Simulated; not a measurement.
Polymorphs of NaSmBr3

Level of theory: DFT PBE, scalar-relativistic, plane waves, PAW, and for the lanthanide a 4f-in-core norm-conserving potential. Settings: cutoff 690 eV, Γ-centred meshes spaced at most about 0.3 Å⁻¹, and about 0.25 Å⁻¹ or finer for metals (2π included), Gaussian smearing. No spin polarisation.

The zero of energy is the elements' standard structures at the same level; no fitted shifts are applied. The references include crystalline Br.

These are static total energies at zero pressure. The comparison covers the computed candidates alone. Weakly bound directions are ill-defined at this level, which has no dispersion term (P-62m), and this can change margins and order among such cells. In Pm-3m at 37.6 Å³/atom, P4mm, Pm-3m at 29.2 Å³/atom, P-62m an odd number of valence electrons (the lanthanide is held trivalent, its 4f shell in the core) allows no gap without spin; another valence of the lanthanide, a larger cell or a magnetic state could open one. The reference form of Br is held partly by dispersion forces, which this level lacks.

Invented guesses were relaxed alike, and ends that match in structure were merged. ΔE counts from the first row. Coordination counts Br atoms around Na and Sm (those within 1.25 times the shortest such distance or 1.15 times the sum of covalent radii, 1.27 where that leaves under three; the shortest distance is added where it exceeds 1.18 times the sum of covalent radii). The ends were matched against large subsets of the Crystallography Open Database and the Materials Project, so a missing match doesn't prove that a structure is unreported.

| # | reached from | type and space group | atoms | Å³/atom | coordination | ΔE (meV/atom) | gap on mesh (eV) | in databases |
| --- | --- | --- | --- | --- | --- | --- | --- | --- |
| 1 | NaTaO3 type (Pm-3m) | cubic perovskite, Pm-3m (No. 221) | 5 | 37.6 | Na 12 from 4.1 Å, Sm 6 | 0 | 0.00 | no match |
| 2 | RbNbO3 type (P4mm) | P4mm (No. 99) | 5 | 35.8 | Na 5, Sm 4 | 112 | 0.00 | no match |
| 3 | CsSnCl3 type (Pm-3m) | cubic perovskite, Pm-3m (No. 221) | 5 | 29.2 | Na 6, Sm 12 | 424 | 0.00 | no match |
| 4 | random cell | P-62m (No. 189) | 5 | 55.9 | Na 3, Sm 6 | 1133 | 0.00 | no match |

The lowest: Space group Pm-3m (No. 221), cubic, a = 5.730 Å. Around Na lie 12 Br at 4.05 Å (long against the sum of covalent radii); Sm has 6 Br at 2.87 Å; around Br lie 2 Sm at 2.87 Å, 4 Na at 4.05 Å and 8 Br at 4.05 Å. Its energy over the elements is −1.39 eV/atom. Whether it is stable depends on the other phases of the system, which aren't compared here. An observed structure of this formula, if there is one, may be missing.

```
CELL_PARAMETERS angstrom
5.73021 0.00000 0.00000
0.00000 5.73021 0.00000
0.00000 0.00000 5.73021
ATOMIC_POSITIONS crystal
Na 0.00000 0.00000 0.00000
Sm 0.50000 0.50000 0.50000
Br 0.50000 0.50000 0.00000
Br 0.00000 0.50000 0.50000
Br 0.50000 0.00000 0.50000
```

The second: Space group P4mm (No. 99), tetragonal, a = 4.971 Å, c = 7.236 Å. Na is surrounded by 5 Br at 2.78–2.94 Å; around Sm lie 4 Br at 2.92 Å; around Br on a site of symmetry 4mm lie 1 Na at 2.78 Å, 4 Sm at 3.76 Å and 4 Br at 3.80 Å; around Br on a site of symmetry 2mm lie 2 Sm at 2.92 Å, 2 Na at 2.94 Å, 4 Br at 3.52 Å and 2 Br at 3.80 Å. Counting Br atoms around Na and Sm, the first has Na 12 from 4.1 Å, Sm 6 and the second has Na 5, Sm 4. Cells relaxed within their symmetry can be saddle points.

```cif
data_structure
_symmetry_space_group_name_H-M 'P4mm'
_symmetry_Int_Tables_number 99
_cell_length_a 4.9712
_cell_length_b 4.9712
_cell_length_c 7.2356
_cell_angle_alpha 90.000
_cell_angle_beta 90.000
_cell_angle_gamma 90.000
_cell_volume 178.81
loop_
_atom_site_label
_atom_site_type_symbol
_atom_site_symmetry_multiplicity
_atom_site_Wyckoff_symbol
_atom_site_fract_x
_atom_site_fract_y
_atom_site_fract_z
_atom_site_occupancy
Na1 Na 1 b 0.50000 0.50000 0.58143 1
Sm1 Sm 1 a 0.00000 0.00000 0.15036 1
Br1 Br 1 b 0.50000 0.50000 0.96605 1
Br2 Br 2 c 0.50000 0.00000 0.36329 1
```

Some candidate types were left out of the draw beforehand, so a known form may be missing.

The lanthanide is trivalent by construction, without f bands, f moments or other valences. The reference runs of the other elements, and any phases without the lanthanide, used 420 eV, which shifts energies against them by under 10 meV/atom. The lanthanide's reference is the lowest of its hcp, dhcp and fcc cells.
